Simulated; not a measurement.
Rb2S: settings compared

The input file (plane waves):

```yaml
crystal:
  lattice:
    - [5.24992099, -0.07753261, -0.04386322]
    - [-0.07753261, 5.29294792, -0.01411197]
    - [-0.07147583, -0.02299639, 8.50851689]
  atoms:
    - { symbol: S, position: [0.262311, 0.252657, 0.207401] }
    - { symbol: S, position: [0.745176, 0.752902, 0.796167] }
    - { symbol: Rb, position: [0.745905, 0.265777, 0.991603] }
    - { symbol: Rb, position: [0.245371, 0.754279, 0.000617] }
    - { symbol: Rb, position: [0.245159, 0.258555, 0.649724] }
    - { symbol: Rb, position: [0.763999, 0.735369, 0.353721] }
kpoints:
  mp_grid: { grid: [4, 4, 2], shift: [0.0, 0.5, 0.5] }
magnetization:
  spin_polarized: false
scf:
  occupations: { method: fermi_dirac, width: 0.1336 }
hamiltonian:
  pseudopotentials: { kind: paw }
  xc: r2scan
basis:
  ecutwfc: 500
output:
  forces: true
  stress: true
  eigenvalues: true
```

The command:

```bash
dft run input.yaml --threads 1 --pin off --max-ram 2560MiB --backend cpu --events-out ev --progress --plain --runs-dir out
```

Origin of the cell: a known structure type with other elements, at an estimated volume, so it need not be a known compound.

Output of this run (shortened):

```
band count auto-derived: 31 (N_el = 48.0; filled up to band 24; 30 by the electrons, moments and atoms)
Pseudopotentials: kind: paw
Pseudopotential: S, paw, valence charge 6, recommended cutoff 500 eV (meta_gga), S.paw
Pseudopotential: Rb, paw, valence charge 9, recommended cutoff 500 eV (meta_gga), Rb.paw
Functional definition: r2SCAN
  exchange = r2scan_x(k0 = k0, k1 = k1, a1 = a1)
  correlation = r2scan_c
Crystal: 6 atoms, lattice volume = 236.361 Å³
Basis set: ecut = 500 eV, 6041 PW (Γ), exchange–correlation on 160×160×256 points (64 copies of the dense FFT grid, shifted against one another)
Bands: 31, of which v1, the nominal top of the filled ones, is band 24 counted from 1 (23 counted from 0)
Symmetry: 1 space group operations
[… 8 lines left out …]
Initial density: superposition of atomic densities (neutral atoms: chi_scale 0, normalization atom), corrected by the library's trained network
Functional: x = r2scan, c = r2scan; τ floored in thin density (d = 2e-4 eV/Å³)
SCF iter   1: F=—  HF=-14930.037684 eV  Δρ=3.46e-3  dr2=1.67e-2  dr2_τ=9.02e-3
SCF iter   2: F=—  HF=-14930.100701 eV  Δρ=2.09e-3  dr2=5.80e-3  dr2_τ=3.10e-4
SCF iter   3: F=—  HF=-14930.101312 eV  Δρ=3.39e-4  dr2=3.73e-4  dr2_τ=7.32e-5
SCF iter   4: F=—  HF=-14930.101404 eV  Δρ=7.01e-5  dr2=1.75e-5  dr2_τ=2.25e-6
SCF iter   5: F=—  HF=-14930.101411 eV  Δρ=2.63e-5  dr2=1.99e-6  dr2_τ=5.75e-7
SCF iter   6: F=—  HF=-14930.101413 eV  Δρ=7.49e-6  dr2=2.37e-7  dr2_τ=1.60e-8
SCF iter   7: F=-14930.101413 eV  HF=-14930.101413 eV  Δρ=2.70e-6  dr2=2.12e-8  dr2_τ=4.60e-9
SCF 1 converged in 7 iterations: F = -14930.101413 eV  dr2 = 2.12e-8
SCF converged after 7 iterations
Free energy (F): -14930.101413 eV
Harris-Foulkes:  -14930.101413 eV  (|F-HF|=6.15e-9)
Internal energy: -14930.101301 eV  (E = F + TS)
E sigma→0 (E₀):  -14930.101357 eV
Entropy (-TS):   -0.000112 eV (-0.019 meV/atom)
Fermi energy:    4.554231 eV
--- Per-component energies (eV) ---
  E_band       = -382.374007
  E_kinetic    = 986.709933
  E_local      = -2704.299140  (includes V_loc(G=0)·N_el)
  E_nonlocal   = 744.658268
  E_hartree    = 752.092132
  E_xc         = -684.387726
  E_vxc        = -796.125960  (∫ρ·V_xc dr)
  E_paw        = -11757.929643  (= ΣΔE_a)
  E_vpaw       = -159.848020  (= ΣTr[D̂ρ^β])
  E_aug_tail   = 0.000000  (compensation charges beyond the density's cutoff)
  E_vtau       = 42.347032  (kinetic-family band-sum trace: ∫τ·v_τ [+ j·A + Jᵃ·Aᵃ] dr)
  E_ewald      = -2266.137882
  E_core_change = -0.807243  (= ΣΔE_core)
  E_smearing   = -0.000112  (= −TS)
  Σ components = -14930.101413   (vs F -14930.101413, Δ=0.00e0)
--- Forces (eV/Å), atoms counted from 1 ---
  atom   1  S     -0.120967     0.072884     0.872611
  atom   2  S     -0.063093     0.144120    -1.102017
  atom   3  Rb     0.112731    -0.243627     0.216978
  atom   4  Rb     0.084915     0.019825     0.091152
  atom   5  Rb     0.037550    -0.024576    -0.195161
  atom   6  Rb    -0.051139     0.031378     0.116457
  max |Σ_I F_I| component: 2.02e-5 eV/Å
--- Stress (GPa, compression-positive) ---
        0.136185       0.021813       0.088552
        0.021813       0.173381      -0.139620
        0.088552      -0.139620      -0.524344
  P = ⅓ Tr σ = -0.0716 GPa (-0.716 kbar)
```

The same input was run again with these changes:

1. `kpoints.mp_grid.grid` [4, 4, 2] → [3, 3, 1]; `basis.ecutrho_ratio` default → 9
2. `hamiltonian.xc` r2scan → rpbe; `scf.mixing.algorithm` default → msr1; `scf.mixing.beta` default → 0.1; `scf.mixing.ndim` default → 2; `hamiltonian.dispersion` default → d4
3. `kpoints.mp_grid.shift` [0.0, 0.5, 0.5] → [0.5, 0.5, 0.5]
4. `hamiltonian.hubbard` default → { sites: [{ species: Rb, l: f, u_eff: 4.0 }] }; `scf.max_iter` default → 50

```csv
run,end,SCF iterations,P (GPa),max force component (eV/Å),moment (μB),ΔE(σ→0) (meV/atom)
base,converged,7,-0.07,1.102,–,0
1,converged,7,-0.21,1.100,–,-20.79
2,converged,9,0.75,1.137,–,–
3,converged,7,-0.07,1.102,–,-0.04
4,input refused,0,–,–,–,–
```

Energies are compared only where functional, datasets, charge and starting cell are the same.

Not properties of the system: run 1 (too coarse or loose: `kpoints.mp_grid.grid` = [3, 3, 1]).

Run 2: forces of this functional can be a tenth off on datasets made under PBE.

The base run took 25 s on 1 thread of Arm Neoverse V2 (shared host), peak memory 0.78 GiB, from the program's own first density.
